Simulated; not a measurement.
**Energy ranking of ZrBrCl3 structures**

All numbers below come from an electronic-structure code, DFT PBE, scalar-relativistic, plane waves, PAW. All cells share a 420 eV cutoff and Γ-centred k meshes spaced at most about 0.3 Å⁻¹ (about 0.25 or finer for metals, 2π included). Spin is collinear in cells that carry moments; the others ran without spin or lost their moments.

Energies over the elements count from the elements' standard structures at the same level (Cl₂ as a molecule), with no fitted energy shifts. The references include crystalline Br.

These are static total energies at zero pressure. Larger cells and other orderings weren't all tried, so the list isn't exhaustive. Weakly bound directions are ill-defined at this level, which has no dispersion term (R3m), and this can change margins and order among such cells. Kohn–Sham gaps at this level usually fall short of measured ones. The zero gap of Pm-3m at 25.6 Å³/atom may come from the functional, which often closes small gaps. The reference form of Br is held partly by dispersion forces, which this level lacks. Another magnetic order may lie lower.

Invented guesses were relaxed alike, and ends that match in structure, energy and magnetic state were merged. ΔE counts from the first row. Coordination counts Br or Cl atoms around Zr (for each partner element, those within 1.25 times its shortest distance or 1.15 times the sum of covalent radii, where it is the nearest in units of that sum or under 1.3; the shortest distance is added where it is long for a bond). The ends were matched against large subsets of the Crystallography Open Database and the Materials Project, so a missing match doesn't prove that a structure is unreported.

```tsv
#	reached from	type and space group	atoms	Å³/atom	coordination	ΔE (meV/atom)	gap on mesh (eV)	moments	in databases
1	AgBrO3 type (R3m)	R3m (No. 160)	5	51.8	Zr 4	0	4.09	none	no match
2	RbTaO3 type (Pm-3m)	cubic perovskite, Pm-3m (No. 221)	5	25.6	Zr 6	517	0.00	parallel, 0.3 μB	no match
3	CsPbF3 type (Pm-3m)	cubic perovskite, Pm-3m (No. 221)	5	29.6	Zr 12 from 3.7 Å	2375	0.00	none	no match
```

The lowest: Space group R3m (No. 160), trigonal, a = 11.148 Å, c = 7.224 Å. Zr is surrounded by 3 Cl at 2.33 Å and 1 Br at 2.48 Å; Br has 1 Zr at 2.48 Å; around Cl lies 1 Zr at 2.33 Å. Its energy over the elements is −1.705 eV/atom. Whether it is stable depends on the other phases of the system, which aren't compared here. An observed structure of this formula, if there is one, may be missing.

```cif
data_structure
_symmetry_space_group_name_H-M 'R3m:H'
_symmetry_Int_Tables_number 160
_cell_length_a 11.1476
_cell_length_b 11.1476
_cell_length_c 7.2239
_cell_angle_alpha 90.000
_cell_angle_beta 90.000
_cell_angle_gamma 120.000
_cell_volume 777.44
loop_
_atom_site_label
_atom_site_type_symbol
_atom_site_symmetry_multiplicity
_atom_site_Wyckoff_symbol
_atom_site_fract_x
_atom_site_fract_y
_atom_site_fract_z
_atom_site_occupancy
Zr1 Zr 3 a 0.00000 0.00000 0.74046 1
Br1 Br 3 a 0.00000 0.00000 0.39688 1
Cl1 Cl 9 b 0.56062 0.78031 0.51581 1
```

The second: Space group Pm-3m (No. 221), cubic, a = 5.037 Å. Around Zr lie 6 Cl at 2.52 Å; around Cl lie 2 Zr at 2.52 Å, 4 Br at 3.56 Å and 8 Cl at 3.56 Å; Br has 12 Cl at 3.56 Å (long contacts). Counting Br or Cl atoms around Zr, the first has Zr 4 and the second has Zr 6. Cells relaxed within their symmetry can be saddle points.

```xyz
5
Lattice="5.0373 0.0000 0.0000 0.0000 5.0373 0.0000 0.0000 0.0000 5.0373" Properties=species:S:1:pos:R:3 pbc="T T T"
Zr    0.0000    0.0000    0.0000
Cl    2.5186    0.0000    0.0000
Cl    0.0000    2.5186    0.0000
Cl    0.0000    0.0000    2.5186
Br    2.5186    2.5186    2.5186
```

Some structure types and database cells were kept out of the candidates from the start, so a known form may be missing.
